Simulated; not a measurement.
**LuH2 (fluorite): exact exchange against the cheap answer (a further series)**

How far do hybrid functionals move LuH2 (fluorite) from its cheap description, and at what price?

Program: an electronic-structure code. Level of theory: DFT at several levels, plane waves, PAW. These are calculated values, not measurements.

### Step 1. The system as given

It takes space group Fm-3m (No. 225, cubic). Conventional cell: a = 5.033 Å, b = 5.033 Å, c = 5.033 Å, α = 90.00°, β = 90.00°, γ = 90.00°. Lu (site symmetry m-3m) has 8 H at 2.18 Å as nearest neighbours. H (site symmetry -43m) is surrounded by 4 Lu at 2.18 Å.

As a file:

```cif
data_structure
_symmetry_space_group_name_H-M 'Fm-3m'
_symmetry_Int_Tables_number 225
_cell_length_a 5.0330
_cell_length_b 5.0330
_cell_length_c 5.0330
_cell_angle_alpha 90.000
_cell_angle_beta 90.000
_cell_angle_gamma 90.000
_cell_volume 127.49
loop_
_atom_site_label
_atom_site_type_symbol
_atom_site_symmetry_multiplicity
_atom_site_Wyckoff_symbol
_atom_site_fract_x
_atom_site_fract_y
_atom_site_fract_z
_atom_site_occupancy
Lu1 Lu 4 a 0.00000 0.00000 0.00000 1
H1 H 8 c 0.25000 0.75000 0.75000 1
```

At PBE, an earlier run found -0.67 GPa for this cell of 10.624 Å³/atom (8×8×8 mesh), metallic.

All runs below keep this geometry.

Levels to run, all on a 6×6×6 mesh: r²SCAN0 form (fraction 0.15); HSE06 form (fraction 0.15); HSE06 form (fraction 0.3). Hardware: 4 threads of Arm Neoverse N1, shared host.

An earlier series ran PBE on this mesh: volume 10.624 Å³/atom, pressure -0.71 GPa, no gap.

### Step 2. r²SCAN0 form (fraction 0.15)

Contents of input.yaml:

```yaml
crystal:
  lattice:
    - [0.0, 2.5165015071, 2.5165015071]
    - [2.5165015071, 0.0, 2.5165015071]
    - [2.5165015071, 2.5165015071, 0.0]
  atoms:
    - { symbol: Lu, position: [0.0, 0.0, 0.0] }
    - { symbol: H, position: [0.25, 0.25, 0.25] }
    - { symbol: H, position: [0.75, 0.75, 0.75] }
basis:
  ecutwfc: 500
  ecutrho_ratio: 4
kpoints:
  mp_grid: { grid: [6, 6, 6] }
hamiltonian:
  xc: { exchange: r2scan, correlation: r2scan, exx: { coeff: 0.15 } }
scf:
  occupations: { method: gaussian, width: 0.05 }
  n_extra_bands: 10
output:
  forces: true
  stress: true
  eigenvalues: true
  populations: true
  hubbard: { sites: [{ species: Lu, l: f }] }
  dos: { projected: true, de: 0.02 }
```

Started as:

```
$ dft run input.yaml --threads 4 --pin off --max-ram 6144MiB --backend cpu --events-out ev --progress --plain --runs-dir out
```

Further steps of the session: HSE06 form (fraction 0.15); HSE06 form (fraction 0.3).

Before running it: what results should come out? Wanted: for each run, exact exchange; change of gap; pressure.

**Answer**, as computed:

| level | exact exchange | gap on the mesh (eV) | change of gap (eV) | pressure (GPa) | wall time | CPU time |
| --- | --- | --- | --- | --- | --- | --- |
| PBE (earlier series) | 0.00 | metal | 0 | -0.7 | 0.77 s | 1.9 s |
| r²SCAN0 form (fraction 0.15) | 0.15 | metal | 0 | -1.7 | 22 s | 74 s |
| HSE06 form (fraction 0.15) | 0.15 | metal | 0 | -0.5 | 17 s | 57 s |
| HSE06 form (fraction 0.3) | 0.30 | metal | 0 | -0.5 | 19 s | 62 s |

Changes count from PBE. Times are on 4 threads of Arm Neoverse N1, shared host; the hybrid runs also made densities of states.

Every hybrid shown leaves the cell metallic on this mesh. The pressure spans -1.7 to -0.5 GPa, negative where a level wants a smaller cell on this coarse mesh, whose own error is in all of them. «metal» means no gap on the mesh; bands that overlap can still move apart without opening one. The median run with exact exchange took 32 times the CPU time of the cheap one. The cutoffs differ: 500 eV for r²SCAN0 form (fraction 0.15), 420 eV otherwise. Gaps are over this coarse mesh alone, and total energies of different levels can't be compared. The program warned that the SCF threshold is loose for the stress of this hybrid run. For a metal under a hybrid functional this mesh is coarse. Spin–orbit coupling is left out, though the cell holds Lu; it splits the 4f levels.
